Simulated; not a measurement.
## Levels of theory for MgBr2 (1T monolayer)

All numbers come from an electronic-structure code. Simulation only: non-magnetic, and no claim that this is the phase found in nature.

MgBr2 as a 1T monolayer, relaxed with r2SCAN. In-plane lattice: a = 3.851 Å, b = 3.851 Å, γ = 120.0°; thickness between the outer nuclei 2.99 Å. Mg is surrounded by 6 Br at 2.68 Å; Br is surrounded by 3 Mg at 2.68 Å.

```
Mg Br
1.0
     3.85137    0.00000    0.00000
    -1.92568    3.33538    0.00000
     0.00000    0.00000   29.87882
Mg Br
1 2
Direct
  0.00000 0.00000 0.30122
  0.33333 0.66667 0.35131
  0.66667 0.33333 0.25112
```
Periodic in the plane only; c spans the vacuum.

Relaxed lattice by functional, symmetry kept:
```
functional   k mesh  a (Å)  thickness (Å)
       PBE  12×12×1  3.883           3.01
    r2SCAN  12×12×1  3.851           2.99
    PBEsol  12×12×1  3.816           3.01
       LDA  12×12×1  3.757           2.99
     HSE06    6×6×1  3.853           2.98
```

Band edges at fixed r2SCAN geometry:
```tsv
level	k mesh	gap (eV)	kind	edges	least direct gap (eV)
LDA	12×12×1	4.61	direct	Γ	4.61
PBE	12×12×1	4.86	direct	Γ	4.86
PBE+SOC	12×12×1	4.68	direct	Γ	4.68
r2SCAN	12×12×1	5.76	direct	Γ	5.76
r2SCANh	6×6×1	6.38	direct	Γ	6.38
HSE06	6×6×1	6.07	direct	Γ	6.07
HSE06+SOC	6×6×1	5.88	direct	Γ	5.88
PBE0	6×6×1	6.78	direct	Γ	6.78
```
PBE: smearing of 0.02 eV; the others have fixed occupations.
Wave cutoffs: 420 eV, 500 eV (r2SCAN, r2SCANh). Set aside, since their points miss a band edge that the other levels read or their mesh is too coarse: Hartree-Fock.

The HSE06 gap is direct at Γ: 6.07 eV. Spin-orbit coupling changes the PBE gap by -0.18 eV, to 4.68 eV. Spin-orbit coupling changes the HSE06 gap by -0.19 eV, to 5.88 eV.

r2SCAN covers 74 % of the step from PBE to HSE06. Spin-orbit coupling moves the least or the direct gap by up to 0.19 eV, so it has to be included where a tenth of an eV counts. Among these functionals the gap stays direct.

Only the levels marked +SOC include spin-orbit coupling.

The meshes of the hybrids are coarse, so their gaps aren't converged to the digits shown.

Cost: 13 timed runs behind this (inputs of 3 atoms) took 4 s to 2.4 min of wall time each (median 34 s), on 2 threads of AMD EPYC 7R13 (Zen 3), plus one NVIDIA H100 GPU for 10 of the runs. Among them: LDA single point, 4 s on 2 threads; r2SCAN single point, 10 s on 2 threads; PBEsol relaxation, 31 s on one NVIDIA H100 GPU, with 2 threads; r2SCAN relaxation, 38 s on one NVIDIA H100 GPU, with 2 threads; PBE0 single point, 58 s on one NVIDIA H100 GPU, with 2 threads; HSE06 relaxation, 2.4 min on one NVIDIA H100 GPU, with 2 threads. The times give a sense of scale, and aren't a controlled comparison. The hosts were shared, so the times are rough. The program was a development build.
